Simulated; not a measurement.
# LaN: a single-point run

The task is a single-point run on LaN. The structure is shown as the input types it.

Program: an electronic-structure code. Level of theory: density functional or hybrid calculation with the settings of its input, plane waves (as first typed). These are calculated values, not measurements.

3 further runs of the same task are left out: 2 for a known fault of the program, 1 that didn't finish.

### 1 The starting structure

Symmetry: Fm-3m, No. 225, cubic system. The conventional cell has a = 5.306 Å, b = 5.306 Å, c = 5.306 Å, α = 90.00°, β = 90.00°, γ = 90.00°. La (site symmetry m-3m) is surrounded by 6 N at 2.65 Å. N (site symmetry m-3m) has 6 La at 2.65 Å as nearest neighbours.

Structure file:

```
La N
1.0
     0.00000    2.65276    2.65276
     2.65276    0.00000    2.65276
     2.65276    2.65276    0.00000
La N
1 1
Direct
  0.00000 0.00000 0.00000
  0.50000 0.50000 0.50000
```

### 2 The run

File input.yaml:

```yaml
crystal:
  lattice:
    - [0.0, 2.6527572768, 2.6527572768]
    - [2.6527572768, 0.0, 2.6527572768]
    - [2.6527572768, 2.6527572768, 0.0]
  atoms:
    - { symbol: La, position: [0.0, 0.0, 0.0] }
    - { symbol: "N", position: [0.5, 0.5, 0.5] }
kpoints:
  mp_grid: { grid: [6, 6, 6] }
hamiltonian:
  xc: pbe
scf:
  occupations: { method: fermi_dirac, width: 0.02 }
  n_extra_bands: 4
  max_iter: 70
output:
  forces: true
  stress: true
  eigenvalues: true
basis:
  ecutwfc: 40
```

Run with:

```
dft run input.yaml --threads 4 --pin off --max-ram 3686MiB --backend cpu --events-out ev --progress --plain --runs-dir out
```

What happens when this is run?

This run ends as converged, with warnings (cutoff below recommended). It gives a pressure of -435 GPa, which is large.

The suspect setting: basis.ecutwfc is 40. With so few plane waves the basis is incomplete by a wide margin. The potentials' recommended cutoff is 420 eV.

The test: delete basis.ecutwfc (the default then holds).

Time and hardware: of two timed runs behind this (inputs of 2 atoms), the shorter took 0.55 s of wall time and the longer 0.93 s, on 4 threads (processor not recorded). Of these: PBE single point, 0.93 s. The program was a development build.
